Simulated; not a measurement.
# WO2: one run, from forces to fields

The system is WO2, a borrowed structure type, volume estimated. Wanted, at the geometry given: its forces and stress, its levels, and how its atoms share the electrons.

Program: an electronic-structure code. Level of theory: DFT, PBE, with U_eff = 2.09 eV on W d, spin-orbit coupling, plane waves, PAW. These are calculated values, not measurements.

## Step 1: Geometry

The structure is tetragonal, space group P4_2/mnm (No. 136). Conventional cell: a = 4.801 Å, b = 4.801 Å, c = 3.156 Å, α = 90.00°, β = 90.00°, γ = 90.00°. W (site symmetry mmm) is surrounded by 6 O at 2.06 Å. O (site symmetry m2m) is surrounded by 3 W at 2.06 Å.

Symmetry-reduced, conventional setting; the input below types the cell that was run:

```cif
data_structure
_symmetry_space_group_name_H-M 'P4_2/mnm'
_symmetry_Int_Tables_number 136
_cell_length_a 4.8009
_cell_length_b 4.8009
_cell_length_c 3.1559
_cell_angle_alpha 90.000
_cell_angle_beta 90.000
_cell_angle_gamma 90.000
_cell_volume 72.74
loop_
_atom_site_label
_atom_site_type_symbol
_atom_site_symmetry_multiplicity
_atom_site_Wyckoff_symbol
_atom_site_fract_x
_atom_site_fract_y
_atom_site_fract_z
_atom_site_occupancy
W1 W 2 a 0.00000 0.00000 0.00000 1
O1 O 4 f 0.30400 0.30400 0.00000 1
```

Its first density is an earlier solution for the same cell, read from a checkpoint. In it: no atom with a moment over 0.3 μB.

## Step 2: The run

Input file input.yaml:

```yaml
crystal:
  lattice:
    - [4.80091748, 0.0, 0.0]
    - [0.0, 4.80091748, 0.0]
    - [0.0, 0.0, 3.15589116]
  atoms:
    - { symbol: W, position: [0.0, 0.0, 0.0] }
    - { symbol: W, position: [0.5, 0.5, 0.5] }
    - { symbol: O, position: [0.304, 0.304, 0.0] }
    - { symbol: O, position: [0.696, 0.696, 0.0] }
    - { symbol: O, position: [0.804, 0.196, 0.5] }
    - { symbol: O, position: [0.196, 0.804, 0.5] }
kpoints:
  mp_grid: { grid: [4, 4, 6], shift: [0.5, 0.5, 0.5] }
  band_path:
    path:
      - [0.0, 0.0, 0.0]
      - [0.0, 0.5, 0.0]
      - [0.5, 0.5, 0.0]
      - [0.0, 0.0, 0.0]
      - [0.0, 0.0, 0.5]
      - [0.0, 0.5, 0.5]
      - [0.5, 0.5, 0.5]
      - [0.0, 0.0, 0.5]
    npoints: 7
magnetization:
  noncollinear: true
  spin_orbit: true
scf:
  occupations: { method: fermi_dirac, width: 0.0254 }
  lower_state_search: "off"
  max_iter: 200
hamiltonian:
  pseudopotentials: { kind: paw_fr }
  xc: pbe
  hubbard:
    projectors: all-electron-ortho-atomic
    sites: [{ species: W, l: d, u_eff: 2.09 }]
basis:
  ecutwfc: 420
  fft_grid_basis: typed
output:
  forces: true
  stress: true
  eigenvalues: true
  bader: true
  populations: true
  elf: true
  write_potential: true
  volumetric_format: npy
  dos:
    e_range: [-12, 8]
    de: 0.05
    projected: { site_lists: { O: [O], W: [W] } }
    method: { smearing: { sigma: 0.1, scheme: gaussian } }
checkpoint:
  read: saved_state
```

**Question.** What will these runs give? Wanted: largest force; pressure; character; Bader charges.

The runs gave:

| quantity | value |
| --- | --- |
| largest force | 0.949 eV/Å on O |
| pressure | -9.5 GPa |
| character | metal |
| density of states, mean within 0.25 eV of the Fermi level | 3.1 per eV per cell |
| Bader charges | W +2.37, O -1.19 e |

What this shows: It is a metal; within 0.25 eV of the Fermi level the density of states averages 3.1 per eV per cell, mostly W d (83 %) and O p (15 %). The pressure of -9.5 GPa says the cell is too large, and unequal principal stresses would change its shape. By Bader's partition W gives up most (+2.37 e) and O takes most (-1.19 e). O feels the largest force, 0.95 eV/Å, so the positions are not relaxed.

Caveats: started without moments under time reversal, so no moment could form; the k mesh is coarse if the cell is a metal; a Hubbard term without moments, so a magnetic state may lie lower.

Time and hardware: the run behind this (6 atoms in its input) needed 1.7 min on 2 threads (processor not recorded). The program was a development build.
